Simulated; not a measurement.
**Rb, A15: geometry optimisation**

Method: DFT, PBEsol, plane waves (420 eV) with PAW, scalar-relativistic. (PAW data from PBE, frozen cores regenerated.)

k-point mesh 3×3×3, Fermi-Dirac smearing 0.1 eV, no spin polarisation. Cell and atoms relax.

Starting structure:

```yaml
crystal:
  lattice:
    - [8.8656348752, 0.0, 0.0]
    - [0.0, 8.8656348752, 0.0]
    - [0.0, 0.0, 8.8656348752]
  atoms:
    - { symbol: Rb, position: [0.0, 0.0, 0.0] }
    - { symbol: Rb, position: [0.5, 0.5, 0.5] }
    - { symbol: Rb, position: [0.25, 0.0, 0.5] }
    - { symbol: Rb, position: [0.75, 0.0, 0.5] }
    - { symbol: Rb, position: [0.5, 0.25, 0.0] }
    - { symbol: Rb, position: [0.5, 0.75, 0.0] }
    - { symbol: Rb, position: [0.0, 0.5, 0.25] }
    - { symbol: Rb, position: [0.0, 0.5, 0.75] }
hamiltonian:
  xc: pbesol
  pseudopotentials:
    kind: paw
    paw:
      Rb: "pseudopotentials/Rb.paw"
basis:
  ecutwfc: 420
  fft_grid_basis: typed
kpoints:
  mp_grid: { grid: [3, 3, 3], shift: [0, 0, 0] }
magnetization:
  spin_polarized: false
scf:
  occupations: { method: fermi_dirac, width: 0.1 }
relax:
  max_steps: 60
  f_tol: 0.01
  cell: {}
```

Task: The pressure at the start is 0.0 GPa. By how much does the volume change?

Result: From 87.10 to 87.10 Å³ per atom, 0.0 %. The final cell has a = 8.866 Å.

Task: How much energy does the relaxation gain?

Result: 0.0 meV per atom.

Run time: the PBEsol relaxation behind this (8 atoms in its input) took 4.7 s on 4 threads of Arm Neoverse V1, with a peak memory of 0.91 GiB. Launch command: `dft run input.yaml --threads 4 --pin off --max-ram 8192MiB --backend cpu --events-out ev --progress --plain --runs-dir out`. The host was shared, so the time is rough. The program was a development build.
